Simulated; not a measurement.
input.yaml

```yaml
crystal:
  lattice:
    - [4.3204573458, 0.0, 0.0]
    - [-2.1602286729, 3.7416258174, 0.0]
    - [0.0, 0.0, 2.5939718768]
  atoms:
    - { symbol: Cu, position: [1.0, 1.0, 0.0] }
    - { symbol: Cu, position: [0.3333333333, 0.6666666667, 0.5] }
    - { symbol: Cu, position: [0.6666666667, 0.3333333333, 0.5] }
hamiltonian:
  xc: blyp
  pseudopotentials:
    kind: paw
    paw:
      Cu: "pseudopotentials/Cu.paw"
basis:
  ecutwfc: 420
  fft_grid_basis: typed
kpoints:
  mp_grid: { grid: [10, 10, 14], shift: [0, 0, 0] }
magnetization:
  spin_polarized: false
scf:
  occupations: { method: fermi_dirac, width: 0.1 }
  lower_state_search: "off"
output:
  stress: true
```

Terminal output

```
Engine: dft, aarch64-unknown-linux-gnu
Pseudopotentials: kind: paw
Pseudopotential: Cu, paw, valence charge 19, recommended cutoff 420 eV (normal) 
Functional definition: BLYP
  parameter beta = 0.0042
  parameter a = 0.04918
  parameter b = 0.132
  parameter c = 0.2533
  parameter d = 0.349
  exchange = b88_x(beta = beta)
  correlation = lyp_c(a = a, b = b, c = c, d = d)
Crystal: 3 atoms, lattice volume = 41.933 Å³
Basis set: ecut = 420 eV, 831 PW (Γ), exchange–correlation on 60×60×36 points (8 copies of the dense FFT grid, shifted against one another)
Bands: 33, of which v1, the nominal top of the filled ones, is band 29 counted from 1 (28 counted from 0)
Symmetry: 24 space group operations
Space group: P6/mmm (ITA 191), of the structure as read, at distance tolerance 3.5e-5 Å
k-points: 112 of 1400
Non-local potential: Cu, projectors of the file, l = 0: 3, l = 1: 2, l = 2: 3, l = 3: 1
PAW form: soft (Blöchl's): semilocal exchange-correlation on the pseudo side does not see the compensation charge
PAW frozen core: Cu, regenerated for the run's functional, and the local potential with it (the file was generated under x = pbe(κ = 0.804, μ = 0.2195149727645171), c = pbe(β = 0.06672455060314922))
PAW one-centre angular grid: Cu, 590 points (default); XC on 64 Gauss nodes
Initial density: superposition of atomic densities (neutral atoms: chi_scale 0, normalization atom), corrected by the library's trained network
Initial wavefunctions: pseudopotential atomic-orbital guess
Functional: x = b88, c = lyp
SCF iter   1: F=—  HF=-19902.312836 eV  |F-HF|=—  |Δ(HF+E_count)|=         —  Δρ=1.56e-2  dr2=8.01e-2  ethr=1.77e-3  ⟨swp⟩=4.6  Hψ=11751  notcnv=0
SCF iter   2: F=—  HF=-19902.304919 eV  |F-HF|=—  |Δ(HF+E_count)|=   7.92e-3  Δρ=8.07e-3  dr2=2.51e-2  ethr=1.41e-4  ⟨swp⟩=1.0  Hψ=4594  notcnv=0
SCF iter   3: F=—  HF=-19902.302288 eV  |F-HF|=—  |Δ(HF+E_count)|=   2.63e-3  Δρ=3.52e-3  dr2=3.72e-3  ethr=4.40e-5  ⟨swp⟩=1.0  Hψ=3684  notcnv=0
SCF iter   4: F=—  HF=-19902.301565 eV  |F-HF|=—  |Δ(HF+E_count)|=   7.23e-4  Δρ=3.04e-4  dr2=1.43e-5  ethr=6.52e-6  ⟨swp⟩=2.0  Hψ=5293  notcnv=0
SCF iter   5: F=—  HF=-19902.301664 eV  |F-HF|=—  |Δ(HF+E_count)|=   9.94e-5  Δρ=3.81e-4  dr2=3.20e-5  ethr=2.50e-8  ⟨swp⟩=2.0  Hψ=6927  notcnv=0
SCF iter   6: F=—  HF=-19902.301655 eV  |F-HF|=—  |Δ(HF+E_count)|=   8.66e-6  Δρ=3.45e-5  dr2=2.32e-7  ethr=2.50e-8  ⟨swp⟩=2.0  Hψ=5917  notcnv=0
SCF iter   7: F=-19902.301656 eV  HF=-19902.301656 eV  |F-HF|=1.96e-8  |Δ(HF+E_count)|=   3.73e-7  Δρ=8.29e-6  dr2=1.51e-8  ethr=1.75e-10  ⟨swp⟩=4.0  Hψ=13031  notcnv=0
SCF 1 converged in 7 iterations: F = -19902.301656 eV  dr2 = 1.51e-8
SCF converged after 7 iterations
Free energy (F): -19902.301656 eV
Harris-Foulkes:  -19902.301656 eV  (|F-HF|=1.96e-8)
Internal energy: -19902.269804 eV  (E = F + TS)
E sigma→0 (E₀):  -19902.285730 eV
Entropy (-TS):   -0.031852 eV (-10.617 meV/atom)
Fermi energy:    13.913213 eV
--- Per-component energies (eV) ---
  E_band       = -1219.262731
  E_kinetic    = 898.206768
  E_local      = -13094.517748  (includes V_loc(G=0)·N_el)
  E_nonlocal   = 1161.529957
  E_hartree    = 5759.700059
  E_xc         = -261.695341
  E_vxc        = -336.392236  (∫ρ·V_xc dr)
  E_paw        = -5030.672104  (= ΣΔE_a)
  E_vpaw       = -1367.472170  (= ΣTr[D̂ρ^β])
  E_aug_tail   = 0.000620  (compensation charges beyond the density's cutoff)
  E_ewald      = -9334.823422
  E_core_change = 0.001408  (= ΣΔE_core)
  E_smearing   = -0.031852  (= −TS)
  E_closure    = -0.000000  (closes the sum)
  Σ components = -19902.301656   (vs F -19902.301656, Δ=0.00e0)
--- Stress (GPa, compression-positive) ---
       -6.875178       0.000000       0.000000
       -0.000000      -6.875178      -0.000000
       -0.000000      -0.000000      -6.975098
  P = ⅓ Tr σ = -6.9085 GPa (-69.085 kbar)
```

The BLYP equation of state behind this (3 atoms in its input) took 4.2 s of wall time on 2 threads of Arm Neoverse V1. The host was shared, so the time is rough. The program was a development build.
